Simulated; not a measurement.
# MgF2: which structure wins at one pressure

Which of rutile, fluorite has the lowest enthalpy for MgF2 at one common pressure? The runs shown use PAW and LAPW.

Program: an electronic-structure code. Level of theory: DFT PBE, with the methods named in each step. These are calculated values, not measurements.

## (1) Starting point

It takes space group P4_2/mnm (No. 136, tetragonal). The conventional cell has a = 4.693 Å, b = 4.693 Å, c = 3.097 Å, α = 90.00°, β = 90.00°, γ = 90.00°. Around Mg (site symmetry mmm) lie 6 F at 2.02 Å. F (site symmetry m2m) is surrounded by 3 Mg at 2.02 Å.

Structure file:

```xyz
6
Lattice="4.6931 0.0000 0.0000 0.0000 4.6931 0.0000 0.0000 0.0000 3.0974" Properties=species:S:1:pos:R:3 pbc="T T T"
Mg    0.0000    0.0000    0.0000
Mg    2.3466    2.3466    1.5487
F     1.4314    1.4314    0.0000
F     3.2617    3.2617    0.0000
F     3.7779    0.9152    1.5487
F     0.9152    3.7779    1.5487
```

Atoms are numbered in the order of the input: Mg1, Mg2, F3, F4, F5, F6.

## (2) Cell relaxed at zero pressure, PAW

File input.yaml:

```yaml
crystal:
  lattice:
    - [4.6931053341, 0.0, 0.0]
    - [0.0, 4.6931053341, 0.0]
    - [0.0, 0.0, 3.0974495205]
  atoms:
    - { symbol: Mg, position: [0.0, 0.0, 0.0] }
    - { symbol: Mg, position: [0.5, 0.5, 0.5] }
    - { symbol: F, position: [0.305, 0.305, 0.0] }
    - { symbol: F, position: [0.695, 0.695, 0.0] }
    - { symbol: F, position: [0.805, 0.195, 0.5] }
    - { symbol: F, position: [0.195, 0.805, 0.5] }
kpoints:
  mp_grid: { grid: [7, 7, 11] }
scf:
  occupations: { method: fermi_dirac, width: 0.08 }
hamiltonian:
  xc: pbe
  pseudopotentials: { kind: paw }
output:
  forces: true
  stress: true
  write_density: true
  write_potential: true
  elf: true
  volumetric_format: npy
relax:
  f_tol: 0.005
  max_steps: 40
  cell: {}
```

The run is started by

```sh
> dft run input.yaml --threads 2 --pin off --max-ram 5120MiB --backend cpu --events-out ev --progress --plain --runs-dir out
```

Standard output:

```text
Engine: dft
Pseudopotentials: kind: paw
Pseudopotential: Mg, paw, valence charge 10, recommended cutoff 420 eV (normal)
Pseudopotential: F, paw, valence charge 7, recommended cutoff 420 eV (normal)
Functional definition: PBE
  parameter kappa = 0.804
  parameter beta = 0.06672455060314922
  exchange = pbe_x(kappa = kappa, mu = beta*pi^2/3)
  correlation = pbe_c(beta = beta)
Crystal: 6 atoms, lattice volume = 68.222 Å³
Basis set: ecut = 420 eV, 1323 PW (Γ), exchange–correlation on 64×64×48 points (8 copies of the dense FFT grid, shifted against one another)
Bands: 30, of which v1, the nominal top of the filled ones, is band 24 counted from 1 (23 counted from 0)
Symmetry: 16 space group operations
Space group: P42/mnm (ITA 136), of the structure as read, at distance tolerance 4.1e-5 Å
k-points: 60 of 539
Non-local potential: Mg, projectors of the file, l = 0: 3, l = 1: 2, l = 2: 1
Non-local potential: F, projectors of the file, l = 0: 2, l = 1: 2, l = 2: 1
PAW form: soft (Blöchl's): semilocal exchange-correlation on the pseudo side does not see the compensation charge
PAW one-centre angular grid: Mg, 110 points (default); XC on 64 Gauss nodes
PAW one-centre angular grid: F, 110 points (default); XC on 64 Gauss nodes
Initial density: superposition of atomic densities (neutral atoms: chi_scale 0, normalization atom), corrected by the library's trained network
Initial wavefunctions: pseudopotential atomic-orbital guess
Functional: x = pbe(κ = 0.804, μ = 0.2195149727645171), c = pbe(β = 0.06672455060314922)
SCF iter   1: F=—  HF=-7091.108321 eV  |F-HF|=—  |Δ(HF+E_count)|=         —  Δρ=7.05e-4  dr2=2.20e-4  ethr=1.77e-3  ⟨swp⟩=5.8  Hψ=8018  notcnv=0  defer=4
preconditioner: auto → Resta (q_TF=auto, 2.573 Å⁻¹)  ε∞=2.7  [insulator: Δε(μ)=6.839 eV  Ē_g=19.304 eV  σ=0.080 eV  W_gap=1.00  n_scr=18 (ndim 8)  ℏωp=25.4 eV  f_vac=0.104  D(μ)=0.00/eV (n_scr^D=0)  ε∞_Penn≈2.7]
SCF iter   2: F=—  HF=-7091.108338 eV  |F-HF|=—  |Δ(HF+E_count)|=   1.71e-5  Δρ=3.91e-4  dr2=8.60e-5  ethr=4.58e-7  ⟨swp⟩=2.2  Hψ=3735  notcnv=0  defer=10
SCF iter   3: F=—  HF=-7091.108627 eV  |F-HF|=—  |Δ(HF+E_count)|=   2.89e-4  Δρ=1.71e-4  dr2=1.95e-5  ethr=1.79e-7  ⟨swp⟩=2.0  Hψ=3004  notcnv=0  defer=10
SCF iter   4: F=—  HF=-7091.108630 eV  |F-HF|=—  |Δ(HF+E_count)|=   2.97e-6  Δρ=5.99e-5  dr2=1.17e-6  ethr=4.06e-8  ⟨swp⟩=2.0  Hψ=2415  notcnv=0  defer=10
SCF iter   5: F=—  HF=-7091.108630 eV  |F-HF|=—  |Δ(HF+E_count)|=   4.41e-7  Δρ=3.56e-5  dr2=4.19e-7  ethr=2.44e-9  ⟨swp⟩=2.0  Hψ=3057  notcnv=0  defer=10
SCF iter   6: F=-7091.108631 eV  HF=-7091.108631 eV  |F-HF|=2.54e-9  |Δ(HF+E_count)|=   5.51e-7  Δρ=5.71e-6  dr2=9.68e-9  ethr=2.08e-10  ⟨swp⟩=6.0  Hψ=11787  notcnv=0
SCF 1 converged in 6 iterations: F = -7091.108631 eV  dr2 = 9.68e-9
relax step   1: F+E_penalty+E_count = -7091.10863101 eV  Δ(F+E_penalty+E_count) = +0.000e0 eV  max|allowed force component| = 6.648e-2 eV/Å  Δτ_max = 0.0000 Å  P = +0.190 GPa  Ω = 68.222 Å³  (6 SCF iters, dr2 threshold 1.00e-7 eV, accepted)
Crystal: 6 atoms, lattice volume = 68.272 Å³
Basis set: ecut = 420 eV, 1315 PW (Γ), exchange–correlation on 64×64×48 points (8 copies of the dense FFT grid, shifted against one another)
Initial density: handed on by an earlier stage of this run
Initial wavefunctions: those handed on with the density
iter 1 solved again at ethr=1.33e-7 eV; its pass at ethr=3.10e-3 eV (dr2=6.37e-5 eV) is discarded
SCF iter   1: F=—  HF=-7091.109603 eV  |F-HF|=—  |Δ(HF+E_count)|=         —  Δρ=6.94e-4  dr2=6.08e-5  ethr=1.33e-7  ⟨swp⟩=3.0  Hψ=9332  notcnv=0
preconditioner: auto → Resta (q_TF=auto, 2.573 Å⁻¹)  ε∞=2.7  [insulator: Δε(μ)=6.842 eV  Ē_g=19.305 eV  σ=0.080 eV  W_gap=1.00  n_scr=18 (ndim 8)  ℏωp=25.4 eV  f_vac=0.109  D(μ)=0.00/eV (n_scr^D=0)  ε∞_Penn≈2.7]
SCF iter   2: F=—  HF=-7091.109704 eV  |F-HF|=—  |Δ(HF+E_count)|=   1.01e-4  Δρ=3.69e-4  dr2=2.00e-5  ethr=1.27e-7  ⟨swp⟩=1.0  Hψ=1800  notcnv=0
SCF iter   3: F=—  HF=-7091.109716 eV  |F-HF|=—  |Δ(HF+E_count)|=   1.16e-5  Δρ=5.07e-5  dr2=1.27e-6  ethr=4.16e-8  ⟨swp⟩=3.0  Hψ=3098  notcnv=0
SCF iter   4: F=-7091.109716 eV  HF=-7091.109716 eV  |F-HF|=1.83e-8  |Δ(HF+E_count)|=   6.00e-8  Δρ=1.96e-5  dr2=1.56e-7  ethr=5.75e-10  ⟨swp⟩=8.8  Hψ=11251  notcnv=0
SCF 2 converged in 4 iterations: F = -7091.109716 eV  dr2 = 1.56e-7
relax step   2: F+E_penalty+E_count = -7091.10971569 eV  Δ(F+E_penalty+E_count) = -1.085e-3 eV  max|allowed force component| = 3.495e-2 eV/Å  Δτ_max = 0.0047 Å  P = +0.084 GPa  Ω = 68.272 Å³  energy of the carried Pulay correction = -1.981e-4 eV  (4 SCF iters, dr2 threshold 2.76e-7 eV, accepted)
Crystal: 6 atoms, lattice volume = 68.287 Å³
iter 1 solved again at ethr=6.67e-8 eV; its pass at ethr=3.10e-3 eV (dr2=3.20e-5 eV) is discarded
SCF iter   1: F=—  HF=-7091.110049 eV  |F-HF|=—  |Δ(HF+E_count)|=         —  Δρ=4.14e-4  dr2=3.12e-5  ethr=6.67e-8  ⟨swp⟩=2.2  Hψ=7792  notcnv=0
preconditioner: auto → Resta (q_TF=auto, 2.573 Å⁻¹)  ε∞=2.7  [insulator: Δε(μ)=6.837 eV  Ē_g=19.300 eV  σ=0.080 eV  W_gap=1.00  n_scr=18 (ndim 8)  ℏωp=25.4 eV  f_vac=0.108  D(μ)=0.00/eV (n_scr^D=0)  ε∞_Penn≈2.7]
SCF iter   2: F=—  HF=-7091.110096 eV  |F-HF|=—  |Δ(HF+E_count)|=   4.72e-5  Δρ=2.25e-4  dr2=1.10e-5  ethr=6.49e-8  ⟨swp⟩=1.0  Hψ=1800  notcnv=0
SCF iter   3: F=—  HF=-7091.110098 eV  |F-HF|=—  |Δ(HF+E_count)|=   1.91e-6  Δρ=4.08e-5  dr2=6.46e-7  ethr=2.29e-8  ⟨swp⟩=2.6  Hψ=2773  notcnv=0
SCF iter   4: F=-7091.110098 eV  HF=-7091.110098 eV  |F-HF|=2.50e-8  |Δ(HF+E_count)|=   1.46e-7  Δρ=1.43e-5  dr2=3.73e-8  ethr=4.42e-10  ⟨swp⟩=8.7  Hψ=11526  notcnv=0
SCF 3 converged in 4 iterations: F = -7091.110098 eV  dr2 = 3.73e-8
relax step   3: F+E_penalty+E_count = -7091.11009827 eV  Δ(F+E_penalty+E_count) = -3.826e-4 eV  max|allowed force component| = 1.147e-2 eV/Å  Δτ_max = 0.0033 Å  P = +0.008 GPa  Ω = 68.287 Å³  energy of the carried Pulay correction = -2.602e-4 eV  (4 SCF iters, dr2 threshold 2.12e-7 eV, accepted)
Crystal: 6 atoms, lattice volume = 68.253 Å³
iter 1 solved again at ethr=2.94e-8 eV; its pass at ethr=3.10e-3 eV (dr2=1.41e-5 eV) is discarded
SCF iter   1: F=—  HF=-7091.110319 eV  |F-HF|=—  |Δ(HF+E_count)|=         —  Δρ=2.26e-4  dr2=1.67e-5  ethr=2.94e-8  ⟨swp⟩=3.0  Hψ=9154  notcnv=0
preconditioner: auto → Resta (q_TF=auto, 2.573 Å⁻¹)  ε∞=2.7  [insulator: Δε(μ)=6.835 eV  Ē_g=19.300 eV  σ=0.080 eV  W_gap=1.00  n_scr=18 (ndim 8)  ℏωp=25.4 eV  f_vac=0.106  D(μ)=0.00/eV (n_scr^D=0)  ε∞_Penn≈2.7]
SCF iter   2: F=—  HF=-7091.110345 eV  |F-HF|=—  |Δ(HF+E_count)|=   2.65e-5  Δρ=1.28e-4  dr2=5.76e-6  ethr=2.94e-8  ⟨swp⟩=1.0  Hψ=1815  notcnv=0
SCF iter   3: F=—  HF=-7091.110346 eV  |F-HF|=—  |Δ(HF+E_count)|=   6.32e-7  Δρ=2.02e-5  dr2=1.34e-7  ethr=1.20e-8  ⟨swp⟩=3.0  Hψ=3346  notcnv=0
SCF iter   4: F=-7091.110346 eV  HF=-7091.110346 eV  |F-HF|=1.09e-8  |Δ(HF+E_count)|=   1.07e-8  Δρ=6.37e-6  dr2=9.30e-9  ethr=1.59e-10  ⟨swp⟩=8.0  Hψ=10566  notcnv=0
SCF 4 converged in 4 iterations: F = -7091.110346 eV  dr2 = 9.30e-9
relax step   4: F+E_penalty+E_count = -7091.11034604 eV  Δ(F+E_penalty+E_count) = -2.478e-4 eV  max|allowed force component| = 6.282e-5 eV/Å  Δτ_max = 0.0015 Å  P = +0.018 GPa  Ω = 68.253 Å³  energy of the carried Pulay correction = -1.257e-4 eV  (4 SCF iters, dr2 threshold 7.65e-8 eV, accepted)
Initial wavefunctions: pseudopotential atomic-orbital guess (no wavefunctions were taken with the density)
iter 1 solved again at ethr=1.38e-8 eV; its pass at ethr=3.10e-3 eV (dr2=6.62e-6 eV) is discarded
SCF iter   1: F=—  HF=-7091.110442 eV  |F-HF|=—  |Δ(HF+E_count)|=         —  Δρ=1.76e-5  dr2=2.99e-8  ethr=1.38e-8  ⟨swp⟩=3.8  Hψ=13537  notcnv=0
preconditioner: auto → Resta (q_TF=auto, 2.573 Å⁻¹)  ε∞=2.7  [insulator: Δε(μ)=6.836 eV  Ē_g=19.300 eV  σ=0.080 eV  W_gap=1.00  n_scr=18 (ndim 8)  ℏωp=25.4 eV  f_vac=0.106  D(μ)=0.00/eV (n_scr^D=0)  ε∞_Penn≈2.7]
SCF iter   2: F=—  HF=-7091.110470 eV  |F-HF|=—  |Δ(HF+E_count)|=   2.73e-5  Δρ=8.30e-6  dr2=6.22e-9  ethr=6.24e-11  ⟨swp⟩=2.4  Hψ=3297  notcnv=0
SCF iter   3: F=—  HF=-7091.110470 eV  |F-HF|=—  |Δ(HF+E_count)|=   2.78e-7  Δρ=2.15e-6  dr2=8.10e-10  ethr=1.30e-11  ⟨swp⟩=2.1  Hψ=2964  notcnv=0
SCF iter   4: F=—  HF=-7091.110470 eV  |F-HF|=—  |Δ(HF+E_count)|=   1.36e-8  Δρ=5.94e-7  dr2=1.21e-10  ethr=1.69e-12  ⟨swp⟩=2.0  Hψ=2546  notcnv=0
SCF iter   5: F=-7091.110470 eV  HF=-7091.110470 eV  |F-HF|=1.07e-10  |Δ(HF+E_count)|=  2.38e-10  Δρ=2.68e-7  dr2=2.70e-11  ethr=1.00e-12  ⟨swp⟩=6.2  Hψ=7920  notcnv=0
SCF 5 converged in 5 iterations: F = -7091.110470 eV  dr2 = 2.70e-11
relax step   5: F+E_penalty+E_count = -7091.11047009 eV  Δ(F+E_penalty+E_count) = -1.240e-4 eV  max|allowed force component| = 6.005e-5 eV/Å  Δτ_max = 0.0000 Å  P = +0.023 GPa  Ω = 68.253 Å³  stress off target by 3.37e-2 GPa  SCF on the basis re-selected at this cell (its energy is not comparable with the rows above)  (5 SCF iters)
basis re-selected at this cell: Δ(F+E_penalty+E_count) = -1.240e-4 eV, ΔP = +0.004 GPa vs the last step (what re-selecting the basis moved, of the pressure what is left beyond the Pulay correction that the steps carried, after the strain that the cell walked since its last selection, with what the two solves' SCF thresholds leave and, on support functions, any second-order correction that the steps lacked; it is no measure of the basis error at this ecutwfc). This SCF's stress stands 3.37e-2 GPa from its target on what of the cell is left free (relax.cell.stress_tol is 5.00e-2 GPa) and its largest allowed force component is 6.01e-5 eV/Å (relax.f_tol is 5.00e-3 eV/Å): within both
SCF converged after 5 iterations
Free energy (F): -7091.110470 eV
Harris-Foulkes:  -7091.110470 eV  (|F-HF|=1.07e-10)
Internal energy: -7091.110470 eV  (E = F + TS)
E sigma→0 (E₀):  -7091.110470 eV
Fermi energy:    5.543832 eV
--- Per-component energies (eV) ---
  E_band       = -839.024528
  E_kinetic    = 985.197875
  E_local      = -5388.382831  (includes V_loc(G=0)·N_el)
  E_nonlocal   = 483.616349
  E_hartree    = 1944.821632
  E_xc         = -380.242541
  E_vxc        = -487.834975  (∫ρ·V_xc dr)
  E_paw        = -1387.945962  (= ΣΔE_a)
  E_vpaw       = -321.272593  (= ΣTr[D̂ρ^β])
  E_aug_tail   = 0.008442  (compensation charges beyond the density's cutoff)
  E_ewald      = -3348.183434
  E_smearing   = -0.000000  (= −TS)
  E_closure    = 0.000000  (closes the sum)
  Σ components = -7091.110470   (vs F -7091.110470, Δ=0.00e0)
--- Forces (eV/Å), atoms counted from 1 ---
  atom   1  Mg    -0.00000000    -0.00000000     0.00000000
  atom   2  Mg     0.00000000    -0.00000000     0.00000000
  atom   3  F      0.00006005     0.00006005     0.00000000
  atom   4  F     -0.00006005    -0.00006005     0.00000000
  atom   5  F      0.00006005    -0.00006005     0.00000000
  atom   6  F     -0.00006005     0.00006005     0.00000000
  max |Σ_I F_I| component: 2.44e-19 eV/Å
--- Stress (GPa, compression-positive) ---
        0.033659       0.000000       0.000000
        0.000000       0.033659       0.000000
        0.000000       0.000000       0.000266
  P = ⅓ Tr σ = 0.0225 GPa (0.225 kbar)
--- Band table (eV; the first three rows and the last of 60) ---
  k-point 0: bands = ["-69.0049", "-69.0043", "-35.7807", "-35.7807", "-35.7566", "-35.7566", "-35.7519", "-35.7491", "-18.5621", "-17.8172", "-17.8172", "-17.7629", "-1.8779", "-0.3006", "0.0340", "0.0340", "0.2108", "0.2278", "0.8511", "0.8511", "1.3009", "1.7029", "1.7029", "2.0148", "8.8504", "14.0124", "14.0124", "15.4818", "16.1584", "17.3558"]
  k-point 1: bands = ["-69.0048", "-69.0041", "-35.7799", "-35.7799", "-35.7566", "-35.7566", "-35.7548", "-35.7521", "-18.5342", "-17.8127", "-17.8127", "-17.7656", "-1.8282", "-0.2482", "0.0595", "0.0595", "0.1329", "0.2002", "0.7784", "0.7784", "1.1474", "1.6775", "1.6775", "1.9781", "9.0967", "14.1966", "14.1966", "15.5900", "16.1764", "17.3164"]
  k-point 2: bands = ["-69.0043", "-69.0038", "-35.7778", "-35.7778", "-35.7625", "-35.7602", "-35.7564", "-35.7564", "-18.4550", "-17.8008", "-17.8008", "-17.7771", "-1.6851", "-0.0952", "-0.0604", "0.1105", "0.1239", "0.1239", "0.6024", "0.6024", "0.7665", "1.6032", "1.6032", "1.8678", "9.7632", "14.7015", "14.7015", "15.7805", "16.2389", "17.2066"]
  k-point 59: bands = ["-69.0028", "-69.0028", "-35.7870", "-35.7868", "-35.7706", "-35.7706", "-35.7564", "-35.7562", "-17.9662", "-17.9579", "-17.8019", "-17.7973", "-1.5307", "-1.5026", "-0.7854", "-0.7823", "0.3946", "0.5870", "0.6728", "0.8254", "1.4130", "1.4316", "1.5264", "1.5407", "14.4982", "14.8628", "15.0903", "15.1795", "16.4248", "16.4380"]
--- Relaxed structure (4 steps of the walk, 4 accepted, 1 SCFs on fresh bases) ---
  F+E_penalty+E_count = -7091.11047009 eV   max|allowed force component| = 6.005e-5 eV/Å   (the final SCF, on the basis selected at the relaxed cell)
  cell:  # Å, volume = 68.2535 Å³
    - [4.697374124642431, 8.29514104449716e-35, 0.0]
    - [8.29514104449716e-35, 4.697374124642431, 0.0]
    - [0.0, 0.0, 3.093245788536982]
  atoms:
    - { symbol: Mg, position: [2.5648395455689426e-36, -1.5401347228919233e-20, 0.0] }
    - { symbol: Mg, position: [0.5, 0.5, 0.49999999999999994] }
    - { symbol: F, position: [0.3035707451271809, 0.3035707451271809, 0.0] }
    - { symbol: F, position: [0.696429254872819, 0.696429254872819, 0.0] }
    - { symbol: F, position: [0.8035707451271811, 0.19642925487281918, 0.49999999999999994] }
    - { symbol: F, position: [0.19642925487281918, 0.8035707451271811, 0.49999999999999994] }
```

It took 31 s on 2 threads of Intel Xeon at 2.50GHz (Skylake/Cascade Lake), shared host; peak memory 0.42 GiB.

The steps of the relaxation:

| step | energy from step 1 (eV/cell) | largest force component (eV/Å) | pressure (GPa) | volume (Å³) |
| --- | --- | --- | --- | --- |
| 1 | 0.0000 | 0.0665 | 0.19 | 68.22 |
| 2 | -0.0011 | 0.0350 | 0.08 | 68.27 |
| 3 | -0.0015 | 0.0115 | 0.01 | 68.29 |
| 4 | -0.0017 | 0.0001 | 0.02 | 68.25 |
| 5 | -0.0018 | 0.0001 | 0.02 | 68.25 |

Step 1 is the start. Step 5 repeats the geometry before on a plane-wave basis chosen anew for that cell, so the energy can jump there without any move; the table keeps such jumps.

| input's cell | before | after | change |
| --- | --- | --- | --- |
| a (Å) | 4.693 | 4.697 | +0.1 % |
| b (Å) | 4.693 | 4.697 | +0.1 % |
| c (Å) | 3.097 | 3.093 | -0.1 % |
| volume (Å³/atom) | 11.37 | 11.38 | +0.0 % |

The largest move, 0.01 Å, apart from the change of the cell, is shared by several atoms, F3 among them.

In short: pressure 0.02 GPa; gap on the k mesh 6.84 eV (an odd mesh misses the zone boundary).

## (3) Volume scaled by 1, to set the pressure, PAW

File input.yaml:

```yaml
crystal:
  lattice:
    - [4.6973741246, 0.0, 0.0]
    - [0.0, 4.6973741246, 0.0]
    - [0.0, 0.0, 3.0932457885]
  atoms:
    - { symbol: Mg, position: [0.0, 0.0, 0.0] }
    - { symbol: Mg, position: [0.5, 0.5, 0.5] }
    - { symbol: F, position: [0.3035707451, 0.3035707451, 0.0] }
    - { symbol: F, position: [0.6964292549, 0.6964292549, 0.0] }
    - { symbol: F, position: [0.8035707451, 0.1964292549, 0.5] }
    - { symbol: F, position: [0.1964292549, 0.8035707451, 0.5] }
kpoints:
  mp_grid: { grid: [7, 7, 10] }
scf:
  occupations: { method: fermi_dirac, width: 0.08 }
hamiltonian:
  xc: pbe
  pseudopotentials: { kind: paw }
output:
  forces: true
  stress: true
  eigenvalues: true
  write_density: true
  write_potential: true
  elf: true
  volumetric_format: npy
```

The run is started by

```sh
> dft run input.yaml --threads 2 --pin off --max-ram 5120MiB --backend cpu --events-out ev --progress --plain --runs-dir out
```

Standard output, shortened:

```text
[...]
[... 4 set-up lines as earlier in the session ...]
[...]
Crystal: 6 atoms, lattice volume = 68.253 Å³
Basis set: ecut = 420 eV, 1315 PW (Γ), exchange–correlation on 64×64×48 points (8 copies of the dense FFT grid, shifted against one another)
[...]
  atom   3  F      0.00006303     0.00006303     0.00000000
  atom   4  F     -0.00006303    -0.00006303     0.00000000
  atom   5  F      0.00006303    -0.00006303     0.00000000
  atom   6  F     -0.00006303     0.00006303     0.00000000
[...]
--- Stress (GPa, compression-positive) ---
        0.033801       0.000000       0.000000
        0.000000       0.033801       0.000000
        0.000000       0.000000       0.000540
  P = ⅓ Tr σ = 0.0227 GPa (0.227 kbar)
--- Band table (eV; the first three rows and the last of 60) ---
[...]
```

Wall time 8.5 s (2 threads of Intel Xeon at 2.50GHz (Skylake/Cascade Lake), shared host); peak memory 0.4 GiB.

Read from it: pressure 0.02 GPa; gap on the k mesh 6.84 eV.

Density in a lattice plane of the grid's cell (edges 4.70 and 4.70 Å, at 0.000 of the third edge), which holds Mg and F.

Ten even steps from ' ' (0.02 e/Å³) to '@' (31.44 e/Å³):
```
**++::                                      ::++
::..                                          ..
                                                
                                ....            
                              ..::--::..        
                              ::--==--..        
                              ..----::..        
                                ......          
                                                
                                                
                                                
            ......                              
          ..::----..                            
          ..--==--::                            
          ..::--::..                            
              ....                              
                                                
::..                                          ..
**++::                                      ::++
@@##--                                      --##
```
Columns run along the first of these edges and rows up along the second, over one cell in 24 and 20 even steps from the bottom left corner. Atoms in the plane (fractional): Mg at (0.00, 0.00), F at (0.30, 0.30), F at (0.70, 0.70).

ELF in the same plane.

Ten even steps from ' ' (0.01) to '@' (0.82):
```
--==++--                    ..::::::..    --++==
======..                ..--++**####**--  ..--==
::::..                  --**%%@@@@@@@@##==..  ..
                      ::++%%@@@@@@@@@@@@%%==..  
                      --##@@@@@@%%##%%@@@@%%==  
                      --##@@@@%%**++##@@@@%%++..
                      ::**@@@@@@####%%@@@@%%++::
                      ..==##@@@@@@@@@@@@@@##==..
          ..::--::..    ..==##%%@@@@@@%%##++::  
      ::==++######++--..  ..--++######++==::    
    ::++##%%@@@@@@%%##==..    ..::--::..        
  ..==##@@@@@@@@@@@@@@##==..                    
  ::++%%@@@@%%####@@@@@@**::                    
  ..++%%@@@@##++**%%@@@@##--                    
    ==%%@@@@%%##%%@@@@@@##--                    
    ..==%%@@@@@@@@@@@@%%++::                    
::..  ..==##@@@@@@@@%%**--                  ..::
====--..  --**####**++--..                ..====
--==++--    ..::::::..                    --++==
::--====..                              ..====--
```
Columns run along the first of these edges and rows up along the second, over one cell in 24 and 20 even steps from the bottom left corner. Atoms in the plane (fractional): Mg at (0.00, 0.00), F at (0.30, 0.30), F at (0.70, 0.70).

Both are smooth fields of the valence electrons: close to the nuclei they are not physical.

Maxima of ELF outside the ion cores: 0.82 in the shell around F, 0.5 Å from F.

[end of part 1 of 3]
